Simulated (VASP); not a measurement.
# Vibrations of ZnO (zincite) at several levels of theory, part 2 of 3

Aim: the vibrations of ZnO (zincite) at the zone centre, at several levels of theory. The starting structure is a measured crystal structure from the Crystallography Open Database.

VASP 6.6.1.

### 2. Modes with LDA (continued)

Level of this step: LDA; plane waves and PAW (Zn, O) (VASP).

Parts of OUTCAR (step 2):

```text
ion  position               nearest neighbor table
   1  0.667  0.333  0.000-   3 1.95   3 1.95   3 1.95   4 1.96
   2  0.333  0.667  0.500-   4 1.95   4 1.95   4 1.95   3 1.96
   3  0.333  0.667  0.879-   1 1.95   1 1.95   1 1.95   2 1.96
   4  0.667  0.333  0.379-   2 1.95   2 1.95   2 1.95   1 1.96

  LATTYP: Found a hexagonal cell.
 ALAT       =     3.1956798486
 C/A-ratio  =     1.6164651205

 Subroutine GETGRP returns: Found 12 space group operations
 (whereof  6 operations were pure point group operations)

The static configuration has the point symmetry C_3v.
 The point group associated with its full space group is C_6v.

 Found     76 irreducible k-points:

   k-points           NKPTS =     76   k-points in BZ     NKDIM =     76   number of bands    NBANDS=     24

   dimension x,y,z NGX =    24 NGY =   24 NGZ =   40
   dimension x,y,z NGXF=    48 NGYF=   48 NGZF=   80

   ENCUT  =  520.0 eV  38.22 Ry    6.18 a.u.   5.94  5.94  9.60*2*pi/ulx,y,z

   NELECT =      36.0000    total number of electrons

 k-points in reciprocal lattice and weights: Automatic mesh
   0.00000000  0.00000000  0.00000000       0.001
   0.08333333  0.00000000  0.00000000       0.007
   0.16666667  0.00000000  0.00000000       0.007
   0.25000000  0.00000000  0.00000000       0.007
   0.33333333  0.00000000  0.00000000       0.007
   0.41666667  0.00000000  0.00000000       0.007
   0.50000000  0.00000000  0.00000000       0.003
   0.08333333  0.08333333  0.00000000       0.007
   0.16666667  0.08333333  0.00000000       0.014
[...]
0.33333333  0.25000000  0.50000000       0.014
   0.33333333  0.33333333  0.50000000       0.002

 average (electrostatic) potential at core
       1 -36.7450       2 -36.7450       3 -74.0837       4 -74.0837

  Total        0.0063834      0.0063834      0.0054263      0.0000000     -0.0000000     -0.0000000
  in kB        0.2238607      0.2238607      0.1902946      0.0000000     -0.0000000     -0.0000000
  external PRESSURE =       0.2126720 kB  Pullay stress =       0.0000000 kB

  energy-cutoff  :      520.00
  volume of cell :       45.69
      direct lattice vectors                 reciprocal lattice vectors
     3.195679849  0.000000000  0.000000000     0.312922460  0.180665867  0.000000000
    -1.597839924  2.767539931  0.000000000     0.000000000  0.361331733  0.000000000
     0.000000000  0.000000000  5.165705012     0.000000000  0.000000000  0.193584418

 POSITION                                       TOTAL-FORCE (eV/Angst)
 -----------------------------------------------------------------------------------
      1.59784      0.92251      0.00139        -0.000000     -0.000000      0.001167
     -0.00000      1.84503      2.58424        -0.000000      0.000000      0.001167
     -0.00000      1.84503      4.53932         0.000000      0.000000     -0.001167
      1.59784      0.92251      1.95646        -0.000000     -0.000000     -0.001167
 -----------------------------------------------------------------------------------
    total drift:                                0.000001      0.000001     -0.000399

 MACROSCOPIC STATIC DIELECTRIC TENSOR (including local field effects in DFT)
 ------------------------------------------------------
           4.994579     0.000000     0.000000
           0.000000     4.994579     0.000000
           0.000000     0.000000     5.021242
 ------------------------------------------------------

 PIEZOELECTRIC TENSOR (including local field effects)  for field in x, y, z        (C/m^2)
          XX          YY          ZZ          XY          YZ          ZX
  --------------------------------------------------------------------------------
  x     0.00000     0.00000    -0.00000    -0.00000     0.00000     0.40393
  y     0.00000     0.00000     0.00000     0.00000     0.40393     0.00000
  z     0.37565     0.37565    -0.76555     0.00000     0.00000     0.00000

 BORN EFFECTIVE CHARGES (including local field effects) (in |e|, cummulative output)
 ---------------------------------------------------------------------------------
 ion    1
    1     2.07438     0.00000     0.00000
    2     0.00000     2.07438     0.00000
    3     0.00000     0.00000     2.13075
 ion    2
    1     2.07438     0.00000    -0.00000
    2     0.00000     2.07438     0.00000
    3     0.00000    -0.00000     2.13075
 ion    3
    1    -2.07438     0.00000     0.00000
    2     0.00000    -2.07438    -0.00000
    3     0.00000     0.00000    -2.13075
 ion    4
    1    -2.07438    -0.00000     0.00000
    2    -0.00000    -2.07438     0.00000
    3    -0.00000    -0.00000    -2.13075

 Eigenvectors and eigenvalues of the dynamical matrix
 ----------------------------------------------------

   1 f  =   16.634829 THz   104.519716 2PiTHz  554.878185 cm-1    68.796096 meV
             X         Y         Z           dx          dy          dz
      1.597840  0.922513  0.001389    -0.000000   -0.000000   -0.097068
     -0.000000  1.845027  2.584242     0.000000    0.000000    0.097068
     -0.000000  1.845027  4.539317     0.000000    0.000000   -0.700413
      1.597840  0.922513  1.956465    -0.000000   -0.000000    0.700413

   2 f  =   13.388216 THz    84.120640 2PiTHz  446.582803 cm-1    55.369186 meV
             X         Y         Z           dx          dy          dz
      1.597840  0.922513  0.001389     0.272804   -0.000002   -0.000000
     -0.000000  1.845027  2.584242    -0.272804    0.000002   -0.000000
     -0.000000  1.845027  4.539317    -0.652364    0.000004    0.000000
      1.597840  0.922513  1.956465     0.652364   -0.000004    0.000000

   3 f  =   13.388216 THz    84.120640 2PiTHz  446.582803 cm-1    55.369186 meV
             X         Y         Z           dx          dy          dz
      1.597840  0.922513  0.001389     0.000002    0.272804   -0.000000
     -0.000000  1.845027  2.584242    -0.000002   -0.272804   -0.000000
     -0.000000  1.845027  4.539317    -0.000004   -0.652364    0.000000
      1.597840  0.922513  1.956465     0.000004    0.652364    0.000000

   4 f  =   12.403320 THz    77.932360 2PiTHz  413.730233 cm-1    51.295988 meV
             X         Y         Z           dx          dy          dz
      1.597840  0.922513  0.001389     0.314173    0.000000    0.000000
     -0.000000  1.845027  2.584242     0.314173    0.000000    0.000000
     -0.000000  1.845027  4.539317    -0.633479   -0.000000   -0.000000
      1.597840  0.922513  1.956465    -0.633479   -0.000000   -0.000000

   5 f  =   12.403320 THz    77.932360 2PiTHz  413.730233 cm-1    51.295988 meV
             X         Y         Z           dx          dy          dz
      1.597840  0.922513  0.001389     0.000000   -0.314173   -0.000000
     -0.000000  1.845027  2.584242     0.000000   -0.314173   -0.000000
     -0.000000  1.845027  4.539317    -0.000000    0.633479    0.000000
      1.597840  0.922513  1.956465    -0.000000    0.633479    0.000000

   6 f  =   11.840756 THz    74.397667 2PiTHz  394.965119 cm-1    48.969412 meV
             X         Y         Z           dx          dy          dz
      1.597840  0.922513  0.001389    -0.000000   -0.000000    0.313235
     -0.000000  1.845027  2.584242    -0.000000   -0.000000    0.313235
     -0.000000  1.845027  4.539317     0.000000    0.000000   -0.633943
      1.597840  0.922513  1.956465     0.000000    0.000000   -0.633943

   7 f  =    7.839198 THz    49.255134 2PiTHz  261.487502 cm-1    32.420304 meV
             X         Y         Z           dx          dy          dz
      1.597840  0.922513  0.001389    -0.000000   -0.000000   -0.700413
     -0.000000  1.845027  2.584242     0.000000   -0.000000    0.700413
     -0.000000  1.845027  4.539317     0.000000    0.000000    0.097068
      1.597840  0.922513  1.956465    -0.000000    0.000000   -0.097068

   8 f  =    2.758171 THz    17.330102 2PiTHz   92.002696 cm-1    11.406875 meV
             X         Y         Z           dx          dy          dz
      1.597840  0.922513  0.001389     0.652364   -0.000087    0.000000
     -0.000000  1.845027  2.584242    -0.652364    0.000087    0.000000
     -0.000000  1.845027  4.539317     0.272804   -0.000037    0.000000
      1.597840  0.922513  1.956465    -0.272804    0.000037    0.000000

   9 f  =    2.758171 THz    17.330102 2PiTHz   92.002696 cm-1    11.406875 meV
             X         Y         Z           dx          dy          dz
      1.597840  0.922513  0.001389    -0.000087   -0.652364   -0.000000
     -0.000000  1.845027  2.584242     0.000087    0.652364   -0.000000
     -0.000000  1.845027  4.539317    -0.000037   -0.272804   -0.000000
      1.597840  0.922513  1.956465     0.000037    0.272804   -0.000000

  10 f/i=    0.005243 THz     0.032940 2PiTHz    0.174875 cm-1     0.021682 meV
             X         Y         Z           dx          dy          dz
      1.597840  0.922513  0.001389     0.000000    0.000000   -0.633943
     -0.000000  1.845027  2.584242     0.000000    0.000000   -0.633943
     -0.000000  1.845027  4.539317     0.000000    0.000000   -0.313235
      1.597840  0.922513  1.956465     0.000000    0.000000   -0.313235

  11 f/i=    0.012857 THz     0.080784 2PiTHz    0.428870 cm-1     0.053173 meV
             X         Y         Z           dx          dy          dz
      1.597840  0.922513  0.001389     0.629433   -0.071478    0.000000
     -0.000000  1.845027  2.584242     0.629433   -0.071478    0.000000
     -0.000000  1.845027  4.539317     0.312166   -0.035450    0.000000
      1.597840  0.922513  1.956465     0.312166   -0.035450    0.000000

  12 f/i=    0.012857 THz     0.080784 2PiTHz    0.428870 cm-1     0.053173 meV
             X         Y         Z           dx          dy          dz
      1.597840  0.922513  0.001389    -0.071478   -0.629433   -0.000000
     -0.000000  1.845027  2.584242    -0.071478   -0.629433   -0.000000
     -0.000000  1.845027  4.539317    -0.035450   -0.312166   -0.000000
      1.597840  0.922513  1.956465    -0.035450   -0.312166   -0.000000

 MACROSCOPIC STATIC DIELECTRIC TENSOR IONIC CONTRIBUTION
 ------------------------------------------------------
           4.205930    -0.000000    -0.000000
          -0.000000     4.205930    -0.000000
          -0.000000    -0.000000     4.880340
 ------------------------------------------------------

 ELASTIC MODULI CONTR FROM IONIC RELAXATION (kBar)
 Direction    XX          YY          ZZ          XY          YZ          ZX
 --------------------------------------------------------------------------------
 XX        -814.0717    314.4480    488.7038      0.0000      0.0000      0.0000
 YY         314.4480   -814.0717    488.7038     -0.0000     -0.0000     -0.0000
 ZZ         488.7038    488.7038   -956.0453     -0.0000     -0.0000     -0.0000
 XY           0.0000     -0.0000     -0.0000   -564.2598      0.0000      0.0000
 YZ           0.0000      0.0000     -0.0000      0.0000   -215.4633      0.0000
 ZX           0.0000     -0.0000     -0.0000      0.0000      0.0000   -213.5776
 --------------------------------------------------------------------------------

 PIEZOELECTRIC TENSOR IONIC CONTR  for field in x, y, z        (C/m^2)
          XX          YY          ZZ          XY          YZ          ZX
  --------------------------------------------------------------------------------
  x     0.00000    -0.00000    -0.00000    -0.00000     0.00000    -0.89183
  y    -0.00000    -0.00000    -0.00000     0.00000    -0.89576     0.00000
  z    -1.03897    -1.03897     2.03253     0.00000     0.00000     0.00000
```

Energies printed during the response cycles are not total energies of the cell.

LDA: the zone-centre modes are B1 (2) 554.9, E2 (2) 446.6, E1 413.7, A1 395.0, B1 (1) 261.5, E2 (1) 92.0 cm⁻¹.

### 3. Modes with LDA at the measured cell

The atoms were first relaxed in the fixed cell, in a run that isn't shown.

INCAR

```
SYSTEM = ZnO
PREC = Accurate
ENCUT = 520
EDIFF = 1E-08
NELM = 100
ISMEAR = 0
SIGMA = 0.03
LREAL = .FALSE.
ALGO = Normal
GGA = CA
NBANDS = 24
LORBIT = 11
LWAVE = .FALSE.
LCHARG = .FALSE.
KPAR = 8
IBRION = 8
LEPSILON = .TRUE.
LPEAD = .TRUE.
ISIF = 2
```

POSCAR

```
ZnO
1.0
    3.2493080000      0.0000000000      0.0000000000
   -1.6246540000      2.8139832727      0.0000000000
    0.0000000000      0.0000000000      5.2057090000
Zn O
2 2
Direct
    0.6666666667      0.3333333333      0.9991481488
    0.3333333333      0.6666666667      0.4991481488
    0.3333333333      0.6666666667      0.8798618512
    0.6666666667      0.3333333333      0.3798618512
```

KPOINTS

```
Automatic mesh
0
Gamma
12 12 6
0 0 0
```

The projector-augmented-wave data sets are Zn and O (LDA family, release 64).

Started as:

```console
> mpirun -np 8 vasp_std
```

What it wrote:

```text
[banner, memory and clock lines left out]
running    8 mpi-ranks, on    1 nodes
[...]
[... a notice as in an earlier step ...]

 LDA part: xc-table for (Slater(with rela. corr.)+CA(PZ))
 , standard interpolation
 POSCAR, INCAR and KPOINTS ok, starting setup
[...]
entering main loop
       N       E                     dE             d eps       ncg     rms          rms(c)
DAV:   1     0.282000782559E+03    0.28200E+03   -0.18569E+04  3664   0.218E+03
DAV:   2     0.378853596374E+01   -0.27821E+03   -0.26493E+03  4000   0.425E+02
DAV:   3    -0.237387079827E+02   -0.27527E+02   -0.27317E+02  4176   0.141E+02
DAV:   4    -0.241740916707E+02   -0.43538E+00   -0.43516E+00  4152   0.188E+01
[...]
DAV:  15    -0.211224076546E+02    0.23674E-07   -0.35616E-07  4016   0.495E-03    0.173E-03
DAV:  16    -0.211224076108E+02    0.43790E-07   -0.10677E-07  4312   0.263E-03    0.474E-04
DAV:  17    -0.211224076039E+02    0.68267E-08   -0.96343E-09  2152   0.158E-03
   1 F= -.21122408E+02 E0= -.21122408E+02  d E =-.925691E-17
[...]
RMM:  14    -0.353063486172E+00   -0.46301E-07    0.45114E-09 16276   0.817E-06    0.731E-08
 first order change of Fermi-energy   0.10962E+01
 force on displaced ion       3 direction 1 :  -7.810  -0.000   0.000
 Born effective charge ion    3 direction 1 :  -2.101   0.000   0.000
 Linear response progress:
  Degree of freedom:   4/  4
       N       E                     dE             d eps       ncg     rms          rms(c)
RMM:   1    -0.377614246367E+00   -0.37761E+00    0.55040E-01 10538   0.407E+00
RMM:   2    -0.368520526143E+00    0.90937E-02   -0.10352E-02  6765   0.106E+00    0.295E-01
RMM:   3    -0.369462216365E+00   -0.94169E-03   -0.12924E-03  7289   0.262E-01    0.150E-01
RMM:   4    -0.370484803721E+00   -0.10226E-02   -0.39725E-04  7025   0.124E-01    0.344E-02
[...]
RMM:  11    -0.370509701200E+00   -0.45219E-06   -0.97402E-09  7484   0.520E-05    0.727E-06
RMM:  12    -0.370509639615E+00    0.61584E-07    0.62494E-09  7685   0.209E-05    0.257E-06
RMM:  13    -0.370509631336E+00    0.82793E-08    0.26835E-09  7586   0.120E-05    0.155E-06
 first order change of Fermi-energy  -0.20652E+00
 force on displaced ion       3 direction 3 :   0.000  -0.000 -11.051
 Born effective charge ion    3 direction 3 :   0.000   0.000  -2.144
 Born effective charges drift removed
 Linear response finished
```

Elapsed: 3.6 min, on 8 MPI ranks of AMD EPYC 9R14 (Zen 4), shared host; peak memory 9 GiB.

Parts of OUTCAR (step 3):

```text
  Total       -1.9010829     -1.9010829     -1.5788220      0.0000000      0.0000000      0.0000000
  in kB      -63.9910681    -63.9910681    -53.1436611      0.0000000      0.0000000      0.0000000
  external PRESSURE =     -60.3752658 kB  Pullay stress =       0.0000000 kB

 POSITION                                       TOTAL-FORCE (eV/Angst)
 -----------------------------------------------------------------------------------
      1.62465      0.93799      5.20127         0.000000      0.000000      0.000082
     -0.00000      1.87599      2.59842        -0.000000      0.000000      0.000082
     -0.00000      1.87599      4.58030        -0.000000      0.000000     -0.000082
      1.62465      0.93799      1.97745         0.000000      0.000000     -0.000082
 -----------------------------------------------------------------------------------
    total drift:                               -0.000000     -0.000001     -0.002121

 MACROSCOPIC STATIC DIELECTRIC TENSOR (including local field effects in DFT)
 ------------------------------------------------------
           5.143581    -0.000000     0.000000
          -0.000000     5.143581     0.000000
           0.000000     0.000000     5.142852
 ------------------------------------------------------

 MACROSCOPIC STATIC DIELECTRIC TENSOR IONIC CONTRIBUTION
 ------------------------------------------------------
           4.871665    -0.000000     0.000000
          -0.000000     4.871665    -0.000000
           0.000000    -0.000000     5.735543
 ------------------------------------------------------

[... 1 part as in an earlier step ...]

[... 1 further part left out ...]
```

With LDA at the measured cell the modes are at the top B1 (2) 523.1, E2 (2) 412.8 cm⁻¹, at the bottom B1 (1) 249.1, E2 (1) 98.8 cm⁻¹, with 2 more of the listed ones between; the largest shift is -34.9 cm⁻¹, in A1, from LDA.

### 4. Modes with PBEsol

PBEsol restores the gradient expansion of exchange and is tuned for the cells of solids. The cell comes from a relaxation at this level, not shown (47.45 Å³).

INCAR, as its differences from that of step 3:

```diff
@@ -9,3 +9,3 @@
 ALGO = Normal
-GGA = CA
+GGA = PS
 NBANDS = 24
```

POSCAR

```
ZnO
1.0
    3.2376727844      0.0000000000      0.0000000000
   -1.6188363922      2.8039068804      0.0000000000
    0.0000000000      0.0000000000      5.2270494861
Zn O
2 2
Direct
    0.6666666667      0.3333333333      0.0000728518
    0.3333333333      0.6666666667      0.5000728518
    0.3333333333      0.6666666667      0.8789371482
    0.6666666667      0.3333333333      0.3789371482
```

KPOINTS is that of step 3.

Potentials, in the order of the species: Zn and O (PBE family, release 64).

Started as:

```console
> mpirun -np 8 vasp_std
```

What it wrote:

```text
[banner, memory and clock lines left out]
running    8 mpi-ranks, on    1 nodes
[...]
[... a notice as in an earlier step ...]

|                                                                             |
|               ----> ADVICE to this user running VASP <----                  |
|                                                                             |
|     You enforced a specific xc type in the INCAR file but a different       |
|     [... a line on the potential file left out ...]
|     I HOPE YOU KNOW WHAT YOU ARE DOING!                                     |
|                                                                             |

 LDA part: xc-table for (Slater+PW92), standard interpolation
 POSCAR, INCAR and KPOINTS ok, starting setup
[...]
entering main loop
       N       E                     dE             d eps       ncg     rms          rms(c)
DAV:   1     0.283458390108E+03    0.28346E+03   -0.18530E+04  3680   0.218E+03
DAV:   2     0.559097410734E+01   -0.27787E+03   -0.26395E+03  4000   0.425E+02
[...]
RMM:  13    -0.358050253322E+00    0.25900E-08    0.31366E-09 30003   0.565E-06    0.260E-07
 first order change of Fermi-energy   0.33943E-03
 force on displaced ion       3 direction 1 :  -8.259  -0.000   0.000
 Born effective charge ion    3 direction 1 :  -2.106  -0.000   0.000
 Linear response progress:
  Degree of freedom:   4/  4
       N       E                     dE             d eps       ncg     rms          rms(c)
RMM:   1    -0.382039013846E+00   -0.38204E+00    0.57790E-01 10556   0.410E+00
RMM:   2    -0.373775826667E+00    0.82632E-02   -0.10126E-02  6762   0.105E+00    0.297E-01
RMM:   3    -0.374775435189E+00   -0.99961E-03   -0.12284E-03  7267   0.255E-01    0.152E-01
RMM:   4    -0.375833886241E+00   -0.10585E-02   -0.36312E-04  7037   0.119E-01    0.351E-02
[...]
RMM:  12    -0.375862273683E+00    0.42638E-07   -0.31732E-09  8182   0.146E-05    0.332E-06
RMM:  13    -0.375862325243E+00   -0.51560E-07   -0.32598E-09  7859   0.109E-05    0.904E-07
RMM:  14    -0.375862321574E+00    0.36691E-08   -0.27885E-10  6295   0.552E-06    0.462E-07
 first order change of Fermi-energy   0.10693E+02
 force on displaced ion       3 direction 3 :   0.000  -0.000 -11.514
 Born effective charge ion    3 direction 3 :   0.000   0.000  -2.159
 Born effective charges drift removed
 Linear response finished
```

Elapsed: 4.4 min, on 8 MPI ranks; peak memory 9.2 GiB.

Parts of OUTCAR (step 4):

```text
  Total       -0.0068948     -0.0068948      0.0022805      0.0000000      0.0000000      0.0000000
  in kB       -0.2327980     -0.2327980      0.0770010      0.0000000      0.0000000      0.0000000
  external PRESSURE =      -0.1295317 kB  Pullay stress =       0.0000000 kB

 POSITION                                       TOTAL-FORCE (eV/Angst)
 -----------------------------------------------------------------------------------
      1.61884      0.93464      0.00038         0.000000      0.000000     -0.000780
     -0.00000      1.86927      2.61391        -0.000000     -0.000000     -0.000780
     -0.00000      1.86927      4.59425        -0.000000      0.000000      0.000780
      1.61884      0.93464      1.98072         0.000000     -0.000000      0.000780
 -----------------------------------------------------------------------------------
    total drift:                                0.000000      0.000000     -0.000386

 MACROSCOPIC STATIC DIELECTRIC TENSOR (including local field effects in DFT)
 ------------------------------------------------------
           5.272361    -0.000000    -0.000000
           0.000000     5.272361     0.000000
           0.000000     0.000000     5.277648
 ------------------------------------------------------

 MACROSCOPIC STATIC DIELECTRIC TENSOR IONIC CONTRIBUTION
 ------------------------------------------------------
           4.615966    -0.000000     0.000000
          -0.000000     4.615966     0.000000
           0.000000     0.000000     5.409724
 ------------------------------------------------------

[... 1 part as in an earlier step ...]

[... 1 further part left out ...]
```

With PBEsol the modes are at the top B1 (2) 531.6, E2 (2) 425.9 cm⁻¹, at the bottom B1 (1) 250.8, E2 (1) 89.7 cm⁻¹, with 2 more of the listed ones between; the largest shift is -23.3 cm⁻¹, in B1 (2), from LDA.

[end of part 2 of 3]

[Lines on the potential files, build, host, timing and source positions are cut from VASP's logs without a mark.]

[Logs are printed without paths, hosts, clocks, repeated set-up lines and the standing remarks that a program may print on its own settings, such as how far it seeks lower states.]

[Hosts, paths, dates, database ids (printed as entryN), source tags and the programs' standing remarks are cut or masked in the printed files.]
